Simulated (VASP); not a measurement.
## From an unnamed-code input to VASP: InAs (strained wurtzite)

Unnamed-code input

```yaml
crystal:
  lattice:
    - [4.3120589091, 0.0, 0.0]
    - [-2.1560294546, 3.7343525579, 0.0]
    - [0.0, 0.0, 6.7960035338]
  atoms:
    - { symbol: In, position: [0.3333333333, 0.6666666667, -0.0034745372] }
    - { symbol: In, position: [0.6666666667, 0.3333333333, 0.4965254628] }
    - { symbol: As, position: [0.3333333333, 0.6666666667, 0.3784745372] }
    - { symbol: As, position: [0.6666666667, 0.3333333333, 0.8784745372] }
kpoints:
  mp_grid: { grid: [12, 12, 4] }
  band_path:
    path:
      - [0.0, 0.0, 0.0]
      - [0.5, 0.0, 0.0]
      - [0.3333333333, 0.3333333333, 0.0]
      - [0.0, 0.0, 0.5]
      - [0.5, 0.0, 0.5]
      - [0.3333333333, 0.3333333333, 0.5]
      - [-0.010417, 0.0, 0.0]
    npoints: 1
hamiltonian:
  xc: pbe
scf:
  occupations: { method: fermi_dirac, width: 0.02 }
  n_extra_bands: 5
output:
  forces: true
  stress: true
  eigenvalues: true
```

**Question.** Translate this input to VASP.

**Answer.** 

INCAR

```
NSW = 0
LREAL = .FALSE.
NELM = 120
LWAVE = .FALSE.
NBANDS = 26
GGA = PE
IBRION = -1
ENCUT = 520
EDIFF = 1E-7
PREC = Accurate
LASPH = .TRUE.
LCHARG = .FALSE.
ISIF = 2
SIGMA = 0.02
ISMEAR = -1
```

KPOINTS

```
KPOINTS created by Atomic Simulation Environment
0
Gamma
12 12 4
0 0 0
```

KPOINTS_OPT

```
special points
7
Reciprocal
0.0000000000 0.0000000000 0.0000000000 1
0.5000000000 0.0000000000 0.0000000000 1
0.3333333333 0.3333333333 0.0000000000 1
0.0000000000 0.0000000000 0.5000000000 1
0.5000000000 0.0000000000 0.5000000000 1
0.3333333333 0.3333333333 0.5000000000 1
-0.0104170000 0.0000000000 0.0000000000 1
```

POSCAR

```
In As
 1.0000000000000000
     4.3120589091025323    0.0000000000288676    0.0000000000000000
    -2.1560294545762662    3.7343525578833732    0.0000000000000000
     0.0000000000000000    0.0000000000000000    6.7960035338000004
 In  As
   2   2
Cartesian
 -0.0000000000166666  2.4895683719318709 -0.0236129672538575
  2.1560294545429324  1.2447841859803692  3.3743887996461424
 -0.0000000000166666  2.4895683719318709  2.5721142924288576
  2.1560294545429324  1.2447841859803692  5.9701160593288565
```

VASP ran with the recommended PBE PAW datasets (36 valence electrons in the cell). Other inputs would serve too.

```json
{"": "gap between bands v and c", "unnamed code": "0.00 eV", "VASP": "0.00 eV"}
{"": "least direct gap", "unnamed code": "0.00 eV", "VASP": "0.00 eV"}
{"": "pressure", "unnamed code": "4.6 GPa", "VASP": "4.7 GPa"}
{"": "largest force", "unnamed code": "0.03 eV/Å", "VASP": "0.03 eV/Å"}
```

Each program uses its own PAW datasets. VASP's cell holds 36 valence electrons and the unnamed code's 56. The unnamed code's stress includes a Pulay correction; VASP's doesn't.

Run time: the PBE single point behind this (4 atoms in its input) took 2.2 min (wall time) on one MPI rank of Intel Xeon Platinum 8488C. The command was `mpirun -np 1 vasp_std`. The host was shared, so the time is rough.
